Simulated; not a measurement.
Computed with DFT PBE, scalar-relativistic, plane waves, PAW. All cells share a 420 eV cutoff and Γ-centred k meshes spaced at most about 0.3 Å⁻¹ (2π included). No spin polarisation in the final relaxations.

Temperature and zero-point effects are left out.

Two relaxed structures of MgI2:

A.

```yaml
crystal:
  lattice:
    - [4.39832, 0.00000, 0.00000]
    - [0.00000, 4.39832, 0.00000]
    - [0.00000, 0.00000, 7.35030]
  atoms:
    - { symbol: Mg, position: [0.00000, 0.00000, 0.50000] }
    - { symbol: I, position: [0.00000, 0.50000, 0.27106] }
    - { symbol: I, position: [0.50000, 0.00000, 0.72894] }
```

B.

```yaml
crystal:
  lattice:
    - [0.00000, 3.76618, 3.76618]
    - [3.76618, 0.00000, 3.76618]
    - [3.76618, 3.76618, 0.00000]
  atoms:
    - { symbol: Mg, position: [0.00000, 0.00000, 0.00000] }
    - { symbol: I, position: [0.25000, 0.25000, 0.25000] }
    - { symbol: I, position: [0.75000, 0.75000, 0.75000] }
```

Question: Which would you expect to be lower, and how large is the difference?

Answer: A is lower, by 0.40 eV/atom. A has space group P-4m2 (No. 115), 47.4 Å³/atom and a gap of 3.28 eV on its mesh; B has the fluorite type, space group Fm-3m (No. 225), 35.6 Å³/atom and a gap of 0.59 eV. Counting I atoms around Mg (those within 1.25 times the shortest such distance or 1.15 times the sum of covalent radii), A has Mg 4 and B has Mg 8. Both come from invented guesses. The part of the Crystallography Open Database at hand lists MgI2 in space group No. 164, which no cell shown has.

No dispersion correction is applied, so the spacing and binding between layers, chains or molecules are poorly described (P-4m2), and this can change margins and order among such cells. Spin–orbit coupling, which can matter for I, is left out. Kohn–Sham gaps at this level usually fall short of measured ones. The missing spin–orbit coupling can work the other way here. Cells relaxed within their symmetry can be saddle points.

Timing: of two of the runs behind this (PBE cell relaxation; inputs of 3 atoms), the shorter needed 9.4 s of wall time and the longer 24 s, on one thread of Arm Neoverse V1. Launch command: `dft run input.yaml --threads 1 --pin off --max-ram 2048MiB --backend cpu --events-out ev --progress --plain --runs-dir out`. The hosts were shared, and the program was a development build.
